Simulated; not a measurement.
**Simulated XPS, UPS and emission spectra of CuI**

Aim: the valence spectrum of CuI from He I to hard X-rays, and which orbitals make each feature.

Program: an electronic-structure code. Level of theory: DFT, PBEsol, plane-wave PAW, default files, scalar-relativistic, in the first sound run; inputs show where later runs differ. Results are calculated unless marked as measured.

This is a report of a sequence of runs, with most program output left out.

### 1. The structure

The structure is monoclinic, space group Pc (No. 7). The conventional cell has a = 4.254 Å, b = 8.512 Å, c = 7.365 Å, α = 90.00°, β = 125.23°, γ = 90.00°. I has 4 Cu at 2.60 to 2.61 Å nearest. Cu has 4 I at 2.60 to 2.61 Å nearest. Nearest to Cu lie 4 I at 2.60 to 2.61 Å. Farther neighbours and most contacts between anions are not listed.

### 2. Self-consistent run, DOS and bands

The base run gives the projected DOS, from which the spectra are built. The DOS is taken on a denser mesh than the density.

input.yaml

```yaml
crystal:
  lattice:
    - [4.2537394295, 0.0, 0.0]
    - [0.0, 8.51185989, 0.0]
    - [-4.2492013865, 0.0, 6.0158311103]
  atoms:
    - { symbol: I, position: [0.98761681, 0.87473816, 0.51927583] }
    - { symbol: I, position: [0.98761681, 0.12526184, 0.01927583] }
    - { symbol: I, position: [0.97567191, 0.37517429, 0.51707121] }
    - { symbol: I, position: [0.97567191, 0.62482571, 0.01707121] }
    - { symbol: Cu, position: [0.73916597, 0.87608225, 0.76957505] }
    - { symbol: Cu, position: [0.73916597, 0.12391775, 0.26957505] }
    - { symbol: Cu, position: [0.7246473, 0.37359918, 0.76697891] }
    - { symbol: Cu, position: [0.7246473, 0.62640082, 0.26697891] }
kpoints:
  mp_grid: { grid: [8, 4, 4] }
  band_path:
    path:
      - [0.0, 0.0, 0.0]
      - [0.0, 0.5, 0.0]
      - [0.0, 0.5, 0.5]
      - [0.0, 0.0, 0.5]
      - [0.0, 0.0, 0.0]
      - [-0.5, 0.0, 0.5]
      - [-0.5, 0.5, 0.5]
      - [0.0, 0.5, 0.0]
      - [-0.5, 0.5, 0.0]
      - [-0.5, 0.0, 0.0]
    npoints: 10
scf:
  occupations: { method: fermi_dirac, width: 0.02 }
  n_extra_bands: 20
hamiltonian:
  xc: pbesol
  pseudopotentials: { kind: paw }
output:
  forces: true
  stress: true
  dos:
    projected: true
    de: 0.05
    e_range: [-30, 12]
    nscf_kmesh: { grid: [12, 6, 8] }
  fatbands: true
```

The run is started by

```bash
dft run input.yaml --threads 4 --pin off --max-ram 8192MiB --backend cpu --events-out ev --progress --plain --runs-dir out
```

Elapsed: 2.7 min, on 4 threads of Intel Xeon Platinum 8259CL at 2.50GHz (Skylake/Cascade Lake), shared host; peak memory 2.2 GiB; 11 min of CPU time.

Numbers from this step:

```yaml
free_energy: -56085.1093 eV
fermi_energy: 8.884 eV
symmetry_operations: 2
pressure: -1.735 GPa
gap_on_the_k_mesh: 1.065 eV
zero_of_energy: valence-band maximum
share_of_occupied_states_in_no_projected_shell: 0.0103 of the occupied states in the window
gap_on_the_path: 1.065 eV
least_direct_gap_on_the_path: 1.065 eV
valence_top_on_path: 0 eV
```

The electronic bands at the labelled points (eV, zero at the valence-band maximum; v1 is the highest filled band, c1 the lowest empty one):

| point | v4 | v3 | v2 | v1 | c1 | c2 | c3 | c4 |
| --- | --- | --- | --- | --- | --- | --- | --- | --- |
| Γ | -0.72 | 0.00 | 0.00 | 0.00 | 1.06 | 2.55 | 2.83 | 3.43 |
| halfway | -0.48 | -0.41 | -0.18 | -0.04 | 1.66 | 2.75 | 3.10 | 3.30 |
| Z | -0.66 | -0.65 | -0.18 | -0.18 | 2.46 | 2.47 | 2.99 | 2.99 |
| halfway | -0.41 | -0.40 | -0.39 | -0.39 | 2.21 | 2.22 | 3.10 | 3.10 |
| D | -0.81 | -0.81 | -0.79 | -0.79 | 2.77 | 2.77 | 2.79 | 2.79 |
| halfway | -0.78 | -0.78 | -0.77 | -0.77 | 2.30 | 2.30 | 3.14 | 3.14 |
| B | -0.75 | -0.75 | -0.75 | -0.75 | 2.08 | 2.08 | 3.17 | 3.17 |
| halfway | -0.74 | -0.60 | -0.33 | -0.33 | 2.14 | 2.67 | 2.74 | 2.74 |
| Γ | -0.72 | 0.00 | 0.00 | 0.00 | 1.06 | 2.55 | 2.83 | 3.43 |
| halfway | -1.25 | -1.03 | -0.65 | -0.18 | 2.46 | 2.98 | 3.43 | 3.43 |
| A | -1.47 | -1.47 | -0.73 | -0.73 | 2.55 | 2.55 | 2.83 | 2.83 |
| halfway | -1.48 | -1.48 | -0.93 | -0.93 | 2.77 | 2.77 | 3.06 | 3.06 |
| E | -1.26 | -1.26 | -1.24 | -1.24 | 3.41 | 3.41 | 3.44 | 3.44 |
| halfway | -0.95 | -0.94 | -0.94 | -0.93 | 3.17 | 3.18 | 3.27 | 3.29 |
| Z | -0.66 | -0.65 | -0.18 | -0.18 | 2.46 | 2.47 | 2.99 | 2.99 |
| halfway | -1.16 | -1.16 | -0.69 | -0.68 | 3.37 | 3.40 | 3.84 | 3.87 |
| C2 | -1.08 | -1.08 | -1.07 | -1.06 | 3.46 | 3.47 | 3.48 | 3.49 |
| halfway | -1.01 | -1.01 | -0.85 | -0.84 | 2.58 | 2.58 | 4.14 | 4.15 |
| Y2 | -0.76 | -0.76 | -0.75 | -0.75 | 2.08 | 2.08 | 4.55 | 4.55 |

Of the projections kept (I s, I p, Cu s, Cu d, not projected), the largest for each band there; the rest of the weight can lie on other orbitals:

| point | v4 | v3 | v2 | v1 | c1 | c2 | c3 | c4 |
| --- | --- | --- | --- | --- | --- | --- | --- | --- |
| Γ | Cu d 0.62 | Cu d 0.51 | Cu d 0.51 | Cu d 0.51 | Cu s 0.75 | not projected 0.97 | Cu s 0.43 | Cu s 0.48 |
| Z | Cu d 0.59 | Cu d 0.59 | Cu d 0.53 | Cu d 0.53 | Cu s 0.62 | Cu s 0.62 | not projected 0.64 | not projected 0.64 |
| D | Cu d 0.64 | Cu d 0.64 | Cu d 0.64 | Cu d 0.64 | Cu s 0.50 | Cu s 0.50 | Cu s 0.50 | Cu s 0.50 |
| B | Cu d 0.60 | Cu d 0.60 | Cu d 0.60 | Cu d 0.60 | Cu s 0.59 | Cu s 0.59 | not projected 0.72 | not projected 0.72 |
| Γ | Cu d 0.62 | Cu d 0.51 | Cu d 0.51 | Cu d 0.51 | Cu s 0.75 | not projected 0.97 | Cu s 0.43 | Cu s 0.48 |
| A | Cu d 0.84 | Cu d 0.84 | Cu d 0.62 | Cu d 0.62 | not projected 0.97 | not projected 0.97 | Cu s 0.43 | Cu s 0.43 |

The DOS has structure finer than the step of the table below, so its rows give means over 1 eV, whole bins alone (the curve runs from -15.6 to 7.87 eV). Peaks (eV: height): total -13.4: 26.2, -5.3: 18.3, -3.8: 47.4, -2.0: 79.2; Cu 3d -3.7: 16.9, -2.0: 77.7; I 5p -5.3: 12.9, -3.8: 33.2, -0.9: 4.10; Cu 4s -13.6: 1.03, -5.3: 4.28, 3.2: 3.19; Cu 4p* 3.2: 4.33, 4.8: 6.69, 5.6: 8.75, 7.3: 5.33.

* holds the states left over by the projection beside any projected weight of its own. Table of DOS by E, zero at the valence-band maximum; means over each step; values in states/eV/cell:

| E (eV) | total | Cu 3d | I 5p | Cu 4s | Cu 4p* | I 5s |
| --- | --- | --- | --- | --- | --- | --- |
| -15 | 0 | 0 | 0 | 0 | 0 | 0 |
| -14 | 5.02 | 0.0641 | 0.0142 | 0.481 | 0.00126 | 4.45 |
| -13 | 2.98 | 0.0578 | 0.00360 | 0.0725 | 9.7e-4 | 2.84 |
| -12 | 0 | 0 | 0 | 0 | 0 | 0 |
| -11 | 0 | 0 | 0 | 0 | 0 | 0 |
| -10 | 0 | 0 | 0 | 0 | 0 | 0 |
| -9 | 0 | 0 | 0 | 0 | 0 | 0 |
| -8 | 0 | 0 | 0 | 0 | 0 | 0 |
| -7 | 0 | 0 | 0 | 0 | 0 | 0 |
| -6 | 1.68 | 0.0557 | 1.24 | 0.365 | 0.0118 | 0.0119 |
| -5 | 6.99 | 0.570 | 5.04 | 1.23 | 0.0601 | 0.0914 |
| -4 | 15.3 | 4.37 | 10.6 | 0.147 | 0.168 | 0.0144 |
| -3 | 0 | 0 | 0 | 0 | 0 | 0 |
| -2 | 25.1 | 24.1 | 0.536 | 0.148 | 0.241 | 0.0973 |
| -1 | 13.5 | 9.70 | 3.36 | 0.122 | 0.260 | 0.0917 |
| 0 | 1.36 | 0.745 | 0.578 | 0.00921 | 0.0204 | 0.00428 |
| 1 | 0.0159 | 2.9e-4 | 0.00151 | 0.0107 | 2.4e-4 | 0.00314 |
| 2 | 0.838 | 0.0112 | 0.138 | 0.488 | 0.115 | 0.0860 |
| 3 | 6.22 | 0.102 | 0.972 | 2.32 | 2.62 | 0.201 |
| 4 | 4.21 | 0.0455 | 0.531 | 1.08 | 2.51 | 0.0422 |
| 5 | 6.25 | 0.0388 | 0.315 | 0.501 | 5.38 | 0.0144 |
| 6 | 6.92 | 0.0372 | 0.172 | 0.222 | 6.48 | 0.0120 |
| 7 | 4.98 | 0.0219 | 0.112 | 0.208 | 4.63 | 0.00737 |

Sums over each group's atoms; a table of it gives point samples, which can step over narrow peaks. DOS of the group against E, zero at the valence-band maximum; 7 of 8 lines; values in states/eV:

```csv
E (eV),Cu7: Cu 3d,Cu5: Cu 3d,I3: I 5p,I1: I 5p,Cu7: Cu 4s,Cu5: Cu 4s,I1: I 5s
-15,0,0,0,0,0,0,0
-14,0.00631,0.00646,0.00423,0.00412,0.251,0.277,1.22
-13,0,0,0,0,0,0,0
-12,0,0,0,0,0,0,0
-11,0,0,0,0,0,0,0
-10,0,0,0,0,0,0,0
-9,0,0,0,0,0,0,0
-8,0,0,0,0,0,0,0
-7,0,0,0,0,0,0,0
-6,0,0,0,0,0,0,0
-5,0.177,0.181,0.991,0.982,0.239,0.226,0.0396
-4,1.55,1.61,4.64,5.01,0.0783,0.0785,0.00698
-3,0,0,0,0,0,0,0
-2,34.0,34.6,0.154,0.157,0.102,0.102,0.0203
-1,4.80,4.81,2.00,1.98,0.0653,0.0647,0.0421
0,0.0974,0.0975,0.0865,0.0868,4.7e-4,4.7e-4,2.1e-4
1,0,0,0,0,5.2e-5,5.1e-5,1.6e-5
2,0.00267,0.00268,0.0289,0.0288,0.111,0.109,0.0265
3,0.0676,0.0680,0.589,0.589,1.39,1.36,0.119
4,0.0190,0.0191,0.228,0.231,0.450,0.461,0.0137
5,0.0177,0.0178,0.161,0.161,0.260,0.265,0.00702
6,0.0183,0.0184,0.0922,0.0922,0.128,0.128,0.00624
7,0.0119,0.0120,0.0591,0.0594,0.109,0.109,0.00358
```

This run's widths, added to any smearing of the DOS itself: Gaussian 0.1 eV, Lorentzian 0.1 eV. The intensity by binding energy, zero at the valence-band maximum; values in % of the maximum within 13 eV:

```csv
binding energy (eV),21.2 eV,40.8 eV,1486.7 eV,9251.7 eV
-1.0,0.241,0.170,0.211,0.157
-0.5,0.419,0.286,0.359,0.276
0.0,1.98,1.07,1.50,1.52
0.5,12.3,6.62,9.34,9.61
1.0,27.0,17.8,22.7,18.2
1.5,31.1,28.6,31.6,14.0
2.0,77.5,89.7,89.7,13.1
2.5,2.60,2.51,2.70,0.948
3.0,1.63,0.927,1.27,1.22
3.5,7.62,2.41,4.63,7.39
4.0,43.9,10.6,24.6,45.9
4.5,22.1,4.23,11.8,24.9
5.0,9.54,1.72,5.40,12.2
5.5,28.7,3.66,15.4,38.2
6.0,1.26,0.226,0.710,1.59
6.5,0.420,0.105,0.255,0.505
7.0,0.238,0.0706,0.154,0.285
7.5,0.160,0.0531,0.109,0.197
8.0,0.117,0.0421,0.0847,0.155
8.5,0.0904,0.0347,0.0700,0.133
9.0,0.0724,0.0292,0.0609,0.124
9.5,0.0595,0.0252,0.0558,0.125
10.0,0.0499,0.0221,0.0541,0.136
10.5,0.0426,0.0199,0.0561,0.160
11.0,0.0368,0.0184,0.0636,0.206
11.5,-,0.0177,0.0812,0.296
12.0,-,0.0188,0.123,0.495
12.5,-,0.0247,0.245,1.06
13.0,-,0.0646,0.952,4.31
13.5,-,1.82,31.3,143
14.0,-,0.298,5.58,25.4
14.5,-,0.0278,0.372,1.66
15.0,-,0.0148,0.143,0.617
15.5,-,0.0108,0.0802,0.332
```

Maxima picked by a test of local sharpness, so broad peaks and shoulders can be missing; peaks within 0.45 eV of a curve's cut are left out. Valence peaks, by row:

```csv
photon energy (eV),binding energy (eV),height (% of the maximum within 13 eV),main shell,its share (%)
21.2,5.404,36.16,I 5p,96.97
21.2,3.804,100,I 5p,83.07
21.2,1.954,86.36,Cu 3d,97.85
21.2,1.354,32.4,Cu 3d,67.2
40.8,5.404,4.652,I 5p,71.92
40.8,3.804,27.88,Cu 3d,71.53
40.8,1.954,100,Cu 3d,99.8
1487,13.5,33.11,I 5s,97
1487,5.404,19.47,I 5p,83.18
1487,3.804,58.22,I 5p,65.9
1487,1.954,100,Cu 3d,98.83
9252,13.5,151.8,I 5s,99.03
9252,5.404,48.32,I 5p,85.2
9252,3.804,100,I 5p,97.51
9252,1.954,14.46,Cu 3d,77.43
9252,1.104,18.39,I 5p,81.21
```

Shapes are the site's partial DOS without matrix elements, which overweights lines from ligand s bands. Table of intensity, Cu L-alpha by emission energy less the core level's binding energy, zero at the valence-band maximum; read off at these points:

emission energy less the core level's binding energy (eV), intensity, Cu L-alpha (% of the unpolarised maximum) and a bar:
```
   -15.50        0.1 
   -15.00        0.1 
   -14.50        0.2 
   -14.00        0.3 
   -13.50        0.6 
   -13.00        0.3 
   -12.50        0.2 
   -12.00        0.2 
   -11.50        0.2 
   -11.00        0.2 
   -10.50        0.2 
   -10.00        0.3 
    -9.50        0.3 
    -9.00        0.3 
    -8.50        0.4 
    -8.00        0.5 
    -7.50        0.6 
    -7.00        0.7 
    -6.50        1.0 
    -6.00        1.5 
    -5.50        2.9 #
    -5.00        4.3 #
    -4.50        8.0 ##
    -4.00       17.2 #####
    -3.83       19.7 ######
    -3.50       14.3 ####
    -3.00       11.6 ###
    -2.50       29.6 #########
    -2.00       95.1 #############################
    -1.93       99.4 ##############################
    -1.50       70.8 #####################
    -1.00       41.5 #############
    -0.50       20.3 ######
     0.00        8.2 ##
     0.50        3.8 #
     1.00        2.3 #
```

Window up to 7.9 eV. Shell moments, by row:

```
element  shell  occupied states an atom  centre of occupied part (eV)  rms width of occupied part (eV)  centre up to the window's top (eV)  rms width up to the window's top (eV)
      I     5s                      1.9                        -13.14                            2.173                              -12.39                                  4.037
      I     5p                    5.351                        -3.712                            1.553                              -2.974                                   2.73
     Cu     4s                   0.6427                         -6.66                            3.897                              0.1411                                  5.523
     Cu    4p*                    0.191                        -2.352                            1.573                               5.288                                  1.964
     Cu     3d                     9.91                        -1.982                            1.107                              -1.941                                  1.221
```

The spectra weight each projected shell by its atomic cross section (Dirac–Hartree–Slater) and angular factor, for linear light with the analyser at 54.7° from the polarisation. Broadening, on top of any smearing of the DOS itself: a Gaussian of 0.1 eV and a Lorentzian of 0.1 eV plus 0 times the binding energy (full widths), Fermi edge at 300 K. Curves are cut 10 eV under the photon energy, above any shell that the free atom's threshold puts out of reach, or at the lower edge of the window: 11.2 eV at 21.2 eV, 15.7 eV at 40.8 eV, 15.7 eV at 1486.7 eV and 15.7 eV at 9251.7 eV. A star in tables and legends marks shells that hold the states left over by the projection (1.0 % of the filled ones), a stand-in for orbitals that the files don't project on. Dipole terms alone, which is rough above 3 keV; no background, satellites or final-state effects.

Share of each shell in the spectrum's area (%), by photon energy:

| shell | 21.2 eV | 40.8 eV | 1486.7 eV | 9251.7 eV |
| --- | --- | --- | --- | --- |
| I 5s | 0.0 | 0.9 | 13.1 | 42.2 |
| I 5p | 56.4 | 9.4 | 29.0 | 50.7 |
| Cu 4s | 0.1 | 0.2 | 1.3 | 2.7 |
| Cu 3d | 43.4 | 89.5 | 56.6 | 4.4 |

Cross sections used, in Mb an electron:

```
shell  21.2 eV  40.8 eV  1486.7 eV  9251.7 eV
 I 5s        -    0.050     9.6e-4     2.8e-5
 I 5p      1.9     0.19     7.5e-4     1.2e-5
Cu 4s    0.027    0.035     2.8e-4     5.4e-6
Cu 3d     0.80     1.00     8.0e-4     5.7e-7
```

At this level the gap is 1.06 eV on the path.

### 3. With spin–orbit coupling

This step: DFT, PBEsol, plane-wave PAW, default files, with spin-orbit coupling.

Spin–orbit coupling splits and shifts levels of heavy atoms, so the bands are solved again with spinors.

input.yaml: that of step 2 with these lines changed.

```diff
@@ -31,6 +31,6 @@
   occupations: { method: fermi_dirac, width: 0.02 }
-  n_extra_bands: 20
+  n_extra_bands: 40
 hamiltonian:
   xc: pbesol
-  pseudopotentials: { kind: paw }
+  pseudopotentials: { kind: paw_fr }
 output:
@@ -43,2 +43,6 @@
     nscf_kmesh: { grid: [12, 6, 8] }
+    method: { smearing: { sigma: 0.08, scheme: gaussian } }
   fatbands: true
+magnetization:
+  noncollinear: true
+  spin_orbit: true
```

It took 17 min on 4 threads; peak memory 7.5 GiB.

The run was cut off at the time limit after its SCF cycle had converged; no result of it is taken.

### 4. With a Hubbard U

This step: DFT, PBEsol+U, plane-wave PAW, default files, scalar-relativistic.

Semilocal functionals spread d and f electrons too much; a Hubbard U localises them.

input.yaml: that of step 3 with these lines changed.

```diff
@@ -31,6 +31,7 @@
   occupations: { method: fermi_dirac, width: 0.02 }
-  n_extra_bands: 40
+  n_extra_bands: 20
 hamiltonian:
   xc: pbesol
-  pseudopotentials: { kind: paw_fr }
+  pseudopotentials: { kind: paw }
+  hubbard: [{ species: Cu, l: d, u_eff: 6 }]
 output:
@@ -43,6 +44,2 @@
     nscf_kmesh: { grid: [12, 6, 8] }
-    method: { smearing: { sigma: 0.08, scheme: gaussian } }
   fatbands: true
-magnetization:
-  noncollinear: true
-  spin_orbit: true
```

The job ended after 3.1 min (4 threads; peak memory 3.5 GiB).

This step gave:

```
free energy                                    : -56084.2784 eV
Fermi energy                                   : 8.466 eV
pressure                                       : -0.6557 GPa
gap on the k-mesh                              : 1.996 eV
share of occupied states in no projected shell : 0.0087 of the occupied states in the window
gap on the path                                : 1.996 eV
least direct gap on the path                   : 1.996 eV
```

Electronic bands along the path, in eV, zero at the valence-band maximum; v1 is the highest filled band, c1 the lowest empty one:

```csv
point,v4,v3,v2,v1,c1,c2,c3,c4
Γ,-0.88,0.00,0.00,0.00,2.00,3.43,3.72,4.36
halfway,-0.59,-0.49,-0.21,-0.05,2.55,3.63,4.03,4.20
Z,-0.78,-0.77,-0.21,-0.20,3.38,3.39,3.88,3.89
halfway,-0.47,-0.46,-0.45,-0.45,3.14,3.15,4.00,4.01
D,-1.00,-1.00,-0.99,-0.99,3.68,3.68,3.70,3.70
halfway,-0.92,-0.92,-0.91,-0.91,3.21,3.21,4.05,4.05
B,-0.87,-0.87,-0.87,-0.87,2.99,2.99,4.09,4.09
halfway,-0.87,-0.80,-0.38,-0.38,3.02,3.56,3.65,3.65
Γ,-0.88,0.00,0.00,0.00,2.00,3.43,3.72,4.36
halfway,-1.73,-1.52,-0.77,-0.21,3.38,3.88,4.33,4.33
A,-2.14,-2.14,-0.88,-0.88,3.44,3.44,3.72,3.72
halfway,-2.08,-2.08,-1.19,-1.19,3.66,3.66,3.96,3.96
E,-1.75,-1.75,-1.73,-1.73,4.31,4.31,4.34,4.34
halfway,-1.17,-1.16,-1.15,-1.15,4.08,4.10,4.18,4.20
Z,-0.78,-0.77,-0.21,-0.20,3.38,3.39,3.88,3.89
halfway,-1.55,-1.51,-0.84,-0.84,4.29,4.32,4.75,4.78
C2,-1.39,-1.38,-1.37,-1.36,4.37,4.38,4.39,4.40
halfway,-1.28,-1.28,-1.00,-1.00,3.48,3.49,5.06,5.07
Y2,-0.88,-0.87,-0.87,-0.87,2.98,2.99,5.46,5.46
```

Of the projections kept (I s, I p, Cu s, Cu d, not projected), the largest for each band there; the rest of the weight can lie on other orbitals:

| point | v4 | v3 | v2 | v1 | c1 | c2 | c3 | c4 |
| --- | --- | --- | --- | --- | --- | --- | --- | --- |
| Γ | I p 0.75 | I p 0.77 | I p 0.77 | I p 0.77 | Cu s 0.74 | not projected 0.98 | Cu s 0.45 | Cu s 0.48 |
| Z | I p 0.73 | I p 0.73 | I p 0.77 | I p 0.77 | Cu s 0.63 | Cu s 0.63 | not projected 0.67 | not projected 0.67 |
| D | I p 0.72 | I p 0.72 | I p 0.71 | I p 0.71 | Cu s 0.51 | Cu s 0.51 | Cu s 0.51 | Cu s 0.51 |
| B | I p 0.76 | I p 0.76 | I p 0.76 | I p 0.76 | Cu s 0.59 | Cu s 0.59 | not projected 0.68 | not projected 0.68 |
| Γ | I p 0.75 | I p 0.77 | I p 0.77 | I p 0.77 | Cu s 0.74 | not projected 0.98 | Cu s 0.45 | Cu s 0.48 |
| A | I p 0.65 | I p 0.65 | I p 0.75 | I p 0.75 | not projected 0.98 | not projected 0.98 | Cu s 0.45 | Cu s 0.45 |

The DOS has structure finer than the step of the table below, so its rows give means over 1 eV, whole bins alone (the curve runs from -14.8 to 8.84 eV). Peaks (eV: height): total -12.7: 25.6, -4.8: 30.8, -4.5: 56.2, -3.7: 112; Cu 3d -4.5: 38.4, -3.7: 109; I 5p -4.8: 16.0, -4.5: 16.1, -2.0: 6.39; I 5s -12.7: 24.0; Cu 4s -12.8: 1.25, -4.8: 3.54, -4.5: 1.51, 4.0: 3.26.

* holds the states left over by the projection beside any projected weight of its own. The DOS by E, zero at the valence-band maximum; means over each step; values in states/eV/cell:

```
E (eV)   total    Cu 3d     I 5p     I 5s    Cu 4s   Cu 4p*
   -14       0        0        0        0        0        0
   -13    7.80    0.200   0.0162     7.03    0.536  0.00220
   -12   0.199  0.00696   7.6e-5    0.190  0.00134   6.8e-5
   -11       0        0        0        0        0        0
   -10       0        0        0        0        0        0
    -9       0        0        0        0        0        0
    -8       0        0        0        0        0        0
    -7       0        0        0        0        0        0
    -6       0        0        0        0        0        0
    -5    10.2     4.48     4.65   0.0273    0.967   0.0374
    -4    29.4     24.8     4.09   0.0236    0.421    0.111
    -3    7.61     5.56     1.44    0.201    0.299   0.0987
    -2    8.60     2.78     5.33   0.0913    0.195    0.209
    -1    7.22     1.75     5.19   0.0330   0.0730    0.173
     0   0.984    0.223    0.740  0.00213  0.00442   0.0145
     1       0        0        0        0        0        0
     2  0.0283   1.4e-4  0.00251  0.00581   0.0193   4.7e-4
     3    1.07  0.00556    0.168    0.104    0.614    0.183
     4    6.51   0.0523    0.986    0.192     2.41     2.87
     5    4.25   0.0238    0.480   0.0335    0.965     2.75
     6    6.49   0.0235    0.291   0.0137    0.458     5.70
     7    6.50   0.0217    0.159   0.0117    0.227     6.08
     8    5.01   0.0147    0.108  0.00695    0.212     4.67
```

Maxima picked by a test of local sharpness, so broad peaks and shoulders can be missing; peaks within 0.45 eV of a curve's cut are left out. Valence peaks, by row:

| photon energy (eV) | binding energy (eV) | height (% of the maximum within 13 eV) | main shell | its share (%) |
| --- | --- | --- | --- | --- |
| 21.2 | 4.439 | 100 | I 5p | 62.64 |
| 21.2 | 3.689 | 74.74 | Cu 3d | 79.03 |
| 21.2 | 1.489 | 59.12 | I 5p | 88.74 |
| 40.8 | 4.339 | 71.03 | Cu 3d | 90.42 |
| 40.8 | 3.639 | 100 | Cu 3d | 98.21 |
| 60 | 4.339 | 66.85 | Cu 3d | 97.32 |
| 60 | 3.639 | 100 | Cu 3d | 99.49 |
| 1487 | 12.74 | 28.5 | I 5s | 95.34 |
| 1487 | 4.389 | 88.78 | Cu 3d | 66.99 |
| 1487 | 3.639 | 100 | Cu 3d | 92.04 |
| 1487 | 1.889 | 35.9 | I 5p | 63.32 |
| 9252 | 12.74 | 100 | I 5s | 98.47 |
| 9252 | 4.539 | 61.84 | I 5p | 86.18 |
| 9252 | 1.489 | 46.99 | I 5p | 93.98 |

Spectra as before, but with a recipe of its own (widths, and in some runs the light), which changes peak heights and what is resolved: Gaussian 0.3 eV, Lorentzian 0.2 eV plus 0.05 times the binding energy, unpolarised light, analyser at 90°, Fermi edge at 77 K; some photon energies differ too.

The two runs compared:

| quantity | this run | base run | difference |
| --- | --- | --- | --- |
| gap on the path (eV) | 1.9959 | 1.065 | 0.931 |
| least direct gap on the path (eV) | 1.9959 | 1.065 | 0.931 |
| gap on the k-mesh (eV) | 1.9959 | 1.0650 | 0.931 |

The two runs differ clearly in the gap on the k-mesh: 2.00 eV against 1.06 eV.

[end of part 1 of 3]

[Logs are printed without paths, hosts, clocks, repeated set-up lines and the standing remarks that a program may print on its own settings, such as how far it seeks lower states.]

[Hosts, paths, dates, database ids (printed as entryN), source tags and the programs' standing remarks are cut or masked in the printed files.]

[Maps of the electrostatic potential energy from the program leave out the sawtooth potential of an applied field or a dipole correction, so their vacuum need not be flat; work functions include it.]

[Peak lists hold at most the 14 tallest peaks of each spectrum; further lines can be left out.]
